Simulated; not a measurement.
Level of theory: DFT PBE, scalar-relativistic, plane waves, PAW. All cells share a 420 eV cutoff and Γ-centred k meshes spaced at most about 0.3 Å⁻¹ (about 0.25 or finer for metals, 2π included). No spin polarisation.

Each guess is relaxed in cell and atoms at zero pressure, on a coarse mesh first where it starts far from rest and then on a converged one. The steps can't lower the symmetry of the start, but it can rise. Energies are static (0 K, no zero-point motion).

Two unrelaxed guesses for Sc3RhAu:

A.

```yaml
crystal:
  lattice:
    - [4.64283, 0.00000, 0.00000]
    - [0.00000, 4.64283, 0.00000]
    - [0.00000, 0.00000, 4.64283]
  atoms:
    - { symbol: Sc, position: [0.50000, 0.00000, 0.00000] }
    - { symbol: Sc, position: [0.00000, 0.50000, 0.00000] }
    - { symbol: Sc, position: [0.00000, 0.00000, 0.50000] }
    - { symbol: Rh, position: [0.00000, 0.00000, 0.00000] }
    - { symbol: Au, position: [0.50000, 0.50000, 0.50000] }
```

B.

```yaml
crystal:
  lattice:
    - [4.40264, 0.00000, 0.00000]
    - [0.00000, 4.40264, 0.00000]
    - [0.00000, 0.00000, 4.40264]
  atoms:
    - { symbol: Sc, position: [0.50000, 0.50000, 0.00000] }
    - { symbol: Sc, position: [0.00000, 0.50000, 0.50000] }
    - { symbol: Sc, position: [0.50000, 0.00000, 0.50000] }
    - { symbol: Rh, position: [0.00000, 0.00000, 0.00000] }
    - { symbol: Au, position: [0.50000, 0.50000, 0.50000] }
```

Question: Do they relax into the same structure? If not, which is lower?

Answer: No. A ends lower, by 0.56 eV/atom. A: Pm-3m at 20.0 Å³/atom → Pm-3m (antiperovskite type) at 24.2 Å³/atom; B: Pm-3m at 17.1 Å³/atom → Pm-3m (antiperovskite type) at 25.9 Å³/atom. Counting all near atoms (those within 1.25 times the shortest distance at each site; a plus sign parts nearer from farther groups), the end of A has Sc 2, Rh 6, Au 12+8 and the end of B has Sc 2, Rh 12+8, Au 6. End of A. Conventional cell: a = 4.947 Å. Around Sc lie 2 Rh at 2.47 Å, 4 Au at 3.50 Å and 8 Sc at 3.50 Å; around Rh lie 6 Sc at 2.47 Å; around Au lie 12 Sc at 3.50 Å. End of B. Conventional cell: a = 5.058 Å. Sc has 2 Au at 2.53 Å, 4 Rh at 3.58 Å and 8 Sc at 3.58 Å; Rh is surrounded by 12 Sc at 3.58 Å; Au has 6 Sc at 2.53 Å.

Ends held by symmetry can be saddle points. These runs have no spin–orbit coupling, which can matter for Au.
